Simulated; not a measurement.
Theory: DFT PBE, scalar-relativistic, plane waves, PAW, and for the lanthanide a 4f-in-core norm-conserving potential. All cells share a 660 eV cutoff and Γ-centred k meshes spaced at most about 0.3 Å⁻¹ (about 0.25 or finer for metals, 2π included). No spin polarisation in the final relaxations.

All energies are static (0 K, no zero-point motion). All come from trial cells, and lower structures may exist.

Question: These unrelaxed guesses for NdCdC are each relaxed within their symmetry. Order them by the energy at which they end, lowest first.
1.

```
Nd Cd C
1.0
     4.25307    0.00000    0.00000
    -2.12654    3.68327    0.00000
     0.00000    0.00000    4.27152
Nd Cd C
1 1 1
Direct
  0.00000 0.00000 0.00000
  0.66667 0.33333 0.50000
  0.33333 0.66667 0.50000
```

2.

```
Nd Cd C
1.0
     3.88028    0.00000    0.00000
     0.00000    3.92065    0.00000
     0.00000    0.00000    4.00246
Nd Cd C
1 1 1
Direct
  0.00000 0.00000 0.00000
  0.50000 0.50000 0.50000
  0.50000 0.50000 0.00000
```

3.

```
Nd Cd C
1.0
     4.47710    0.00000    0.00000
     0.00000    4.47710    0.00000
     0.00000    0.00000    7.24133
Nd Cd C
2 2 2
Direct
  0.50000 0.00000 0.36627
  0.00000 0.50000 0.63373
  0.50000 0.50000 0.00000
  0.00000 0.00000 0.00000
  0.50000 0.00000 0.78349
  0.00000 0.50000 0.21651
```

4.

```
Nd Cd C
1.0
     3.80211    0.00000    0.00000
     0.00000    3.80211    0.00000
     0.00000    0.00000    8.82937
Nd Cd C
2 2 2
Direct
  0.00000 0.50000 0.13019
  0.50000 0.00000 0.86981
  0.00000 0.50000 0.69979
  0.50000 0.00000 0.30021
  0.50000 0.50000 0.00000
  0.00000 0.00000 0.00000
```

Answer: 2 (ends in P4/mmm, 0 meV/atom), 4 (ends in P4/nmm, 178 meV/atom), 3 (ends in P4/nmm, 255 meV/atom), 1 (ends in P-6m2, 0.32 eV/atom). Even the lowest end lies +0.19 eV/atom against the elements.

In P4/mmm, P-6m2 an odd number of valence electrons (the lanthanide is held trivalent, its 4f shell in the core) allows no gap without spin; another valence of the lanthanide, a larger cell or a magnetic state could open one. Cells relaxed within their symmetry can be saddle points. Some candidate types were left out of the draw beforehand, so a known form may be missing.

The lanthanide is trivalent by construction, without f bands, f moments or other valences. The reference runs of the other elements, and any phases without the lanthanide, used 420 eV, which shifts energies against them by under 10 meV/atom. The lanthanide's reference is the lowest of its hcp, dhcp and fcc cells.

Run times: 4 of the runs behind this (PBE cell relaxation; inputs of 3 to 6 atoms) took 2.4 to 8.8 min of wall time each, on one thread of Intel Xeon at 2.7 GHz. Launch command: `dft run input.yaml --threads 1 --pin off --max-ram 2560MiB --backend cpu --events-out ev --progress --plain --runs-dir out`. The hosts were shared, and the program was a development build.
